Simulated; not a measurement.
input.yaml

```yaml
crystal:
  lattice:
    - [0.0, 2.6184052588, 2.6184052588]
    - [2.6184052588, 0.0, 2.6184052588]
    - [2.6184052588, 2.6184052588, 0.0]
  atoms:
    - { symbol: Rh, position: [0.125, 0.125, 0.125] }
    - { symbol: Rh, position: [0.875, 0.875, 0.875] }
hamiltonian:
  xc: r2scan
  pseudopotentials:
    kind: paw
    paw:
      Rh: "pseudopotentials/Rh.paw"
basis:
  ecutwfc: 500
  fft_grid_basis: typed
kpoints:
  mp_grid: { grid: [11, 11, 11], shift: [0, 0, 0] }
magnetization:
  spin_polarized: false
scf:
  occupations: { method: fermi_dirac, width: 0.1 }
  lower_state_search: "off"
output:
  stress: true
```

Terminal output

```
Engine: dft, x86_64-unknown-linux-gnu
Pseudopotentials: kind: paw
Pseudopotential: Rh, paw, valence charge 17, recommended cutoff 500 eV (meta_gga) 
Functional definition: r2SCAN
  parameter k0 = 0.174
  parameter k1 = 0.065
  parameter a1 = 4.9479
  exchange = r2scan_x(k0 = k0, k1 = k1, a1 = a1)
  correlation = r2scan_c
Crystal: 2 atoms, lattice volume = 35.904 Å³
Basis set: ecut = 500 eV, 941 PW (Γ), exchange–correlation on 120×120×120 points (64 copies of the dense FFT grid, shifted against one another)
Bands: 21, of which v1, the nominal top of the filled ones, is band 17 counted from 1 (16 counted from 0)
Symmetry: 48 space group operations
Space group: Fd-3m (ITA 227), of the structure as read, at distance tolerance 3.3e-5 Å
k-points: 56 of 1331
Non-local potential: Rh, projectors of the file, l = 0: 3, l = 1: 2, l = 2: 2, l = 3: 1
PAW form: soft (Blöchl's): semilocal exchange-correlation on the pseudo side does not see the compensation charge
PAW frozen core: Rh, regenerated for the run's functional (the file was generated under x = pbe(κ = 0.804, μ = 0.2195149727645171), c = pbe(β = 0.06672455060314922))
PAW one-centre angular grid: Rh, 590 points (default); XC on 160 Gauss nodes
Initial density: superposition of atomic densities (neutral atoms: chi_scale 0, normalization atom), corrected by the library's trained network
Initial wavefunctions: pseudopotential atomic-orbital guess
Functional: x = r2scan, c = r2scan; τ floored in thin density (d = 2e-4 eV/Å³)
SCF iter   1: F=-12828.005150 eV  HF=-12828.008525 eV  |F-HF|=3.37e-3  |Δ(HF+E_count)|=         —  Δρ=1.23e-2  dr2=3.62e-2  dr2_τ=3.27e-2  ethr=1.77e-3  ⟨swp⟩=5.7  Hψ=5528  notcnv=0
SCF iter   2: F=-12828.013201 eV  HF=-12828.016757 eV  |F-HF|=3.56e-3  |Δ(HF+E_count)|=   8.23e-3  Δρ=7.17e-3  dr2=1.21e-2  dr2_τ=1.26e-3  ethr=1.06e-4  ⟨swp⟩=1.3  Hψ=1897  notcnv=0
SCF iter   3: F=-12828.016194 eV  HF=-12828.016140 eV  |F-HF|=5.38e-5  |Δ(HF+E_count)|=   6.17e-4  Δρ=9.96e-4  dr2=2.87e-4  dr2_τ=6.52e-5  ethr=3.55e-5  ⟨swp⟩=2.1  Hψ=1874  notcnv=0
SCF iter   4: F=-12828.016210 eV  HF=-12828.016207 eV  |F-HF|=3.11e-6  |Δ(HF+E_count)|=   6.67e-5  Δρ=2.89e-4  dr2=4.63e-5  dr2_τ=1.18e-6  ethr=8.44e-7  ⟨swp⟩=2.3  Hψ=2153  notcnv=0
SCF iter   5: F=-12828.016218 eV  HF=-12828.016215 eV  |F-HF|=2.57e-6  |Δ(HF+E_count)|=   8.13e-6  Δρ=9.81e-5  dr2=1.79e-6  dr2_τ=2.45e-7  ethr=1.36e-7  ⟨swp⟩=2.0  Hψ=1647  notcnv=0
SCF iter   6: F=-12828.016218 eV  HF=-12828.016218 eV  |F-HF|=1.23e-7  |Δ(HF+E_count)|=   2.71e-6  Δρ=2.83e-5  dr2=1.95e-7  dr2_τ=2.46e-8  ethr=5.27e-9  ⟨swp⟩=2.0  Hψ=1682  notcnv=0
SCF iter   7: F=-12828.016218 eV  HF=-12828.016218 eV  |F-HF|=1.15e-8  |Δ(HF+E_count)|=   1.83e-7  Δρ=9.14e-6  dr2=2.84e-8  dr2_τ=2.93e-9  ethr=2.94e-10  ⟨swp⟩=4.2  Hψ=4016  notcnv=0
SCF 1 converged in 7 iterations: F = -12828.016218 eV  dr2 = 2.84e-8
SCF converged after 7 iterations
Free energy (F): -12828.016218 eV
Harris-Foulkes:  -12828.016218 eV  (|F-HF|=1.15e-8)
Internal energy: -12827.935499 eV  (E = F + TS)
E sigma→0 (E₀):  -12827.975859 eV
Entropy (-TS):   -0.080719 eV (-40.359 meV/atom)
Fermi energy:    16.394212 eV
--- Per-component energies (eV) ---
  E_band       = -422.889042
  E_kinetic    = 1150.954034
  E_local      = -4387.769638  (includes V_loc(G=0)·N_el)
  E_nonlocal   = 716.325241
  E_hartree    = 1617.843182
  E_xc         = -433.034409
  E_vxc        = -627.488329  (∫ρ·V_xc dr)
  E_paw        = -7210.828179  (= ΣΔE_a)
  E_vpaw       = -553.139907  (= ΣTr[D̂ρ^β])
  E_aug_tail   = 0.001213  (compensation charges beyond the density's cutoff)
  E_vtau       = 42.555147  (kinetic-family band-sum trace: ∫τ·v_τ [+ j·A + Jᵃ·Aᵃ] dr)
  E_ewald      = -4280.687023
  E_core_change = -0.739919  (= ΣΔE_core)
  E_smearing   = -0.080719  (= −TS)
  E_closure    = 0.000000  (closes the sum)
  Σ components = -12828.016218   (vs F -12828.016218, Δ=0.00e0)
--- Stress (GPa, compression-positive) ---
       25.086508       0.000000       0.000000
        0.000000      25.086508       0.000000
       -0.000000      -0.000000      25.086508
  P = ⅓ Tr σ = 25.0865 GPa (250.865 kbar)
```

Command:

```sh
dft run input.yaml --threads 1 --pin off --max-ram 3584MiB --backend cpu --events-out ev --progress --plain --runs-dir out
```

On 1 thread of Intel(R) Xeon(R) Platinum 8259CL CPU @ 2.50GHz (Skylake/Cascade Lake) (shared host) this took about 6 s of wall time and 6 s of CPU time.
